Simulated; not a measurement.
Notes on TlCl

```
Tl Cl
1.0
     3.92429    0.00000    0.00000
     0.00000    3.92429    0.00000
     0.00000    0.00000    3.92429
Tl Cl
1 1
Direct
  0.00000 0.00000 0.00000
  0.50000 0.50000 0.50000
```

The numbers come from plane-wave PAW DFT: a composed functional ({exchange: {rpbe: 0.55, pbe: 0.45}, correlation: pbe}), no spin polarisation, 420 eV, 7×7×7 Γ-centred k points, cold occupations (width 0.0309 eV). Nothing was relaxed.

Task: What is the character of the valence top and the conduction bottom?

Result: Within 0.7 eV of the edges, the states project mainly on Cl p (78 %) and Tl s (20 %) below the gap and on Tl p (82 %) above it.

Task: Are the atoms at rest?

Result: The forces vanish by the symmetry of the sites.

Task: Metal or insulator? Give the gap.

Result: The gap is 2.33 eV, direct at the points sampled.

Task: Which element gives electrons and which takes them?

Result: Bader charges in e: Tl +0.73, Cl -0.73. In the mean Tl gives up most and Cl takes most.

Task: What does the stress say?

Result: The pressure is 0.7 GPa (compression positive), so with the atoms held at these fractions the cell would first expand.

Task: What do density and ELF say about some of the short contacts?

Result: Tl–Cl at 3.40 Å: least valence density 0.08 e/Å³ and ELF 0.07 there, a closed-shell (ionic or weak) contact. Tl–Tl at 3.92 Å: least valence density 0.03 e/Å³ and ELF 0.03 there, so no covalent bond. Cl–Cl at 3.92 Å: least valence density 0.03 e/Å³ and ELF 0.02 there, so no covalent bond. Both are smooth PAW fields, read partly inside the augmentation spheres.

Origin: a known structure type with other elements, at an estimated volume, so it need not be a known compound. Caveats: no spin-orbit coupling, which can shift this gap by tenths of an eV; the mesh misses a band edge that the path finds; forces of this functional can be a tenth off on these datasets.

The run behind this (2 atoms in its input) took 12 s of wall time on one thread (processor not recorded). The program was a development build.
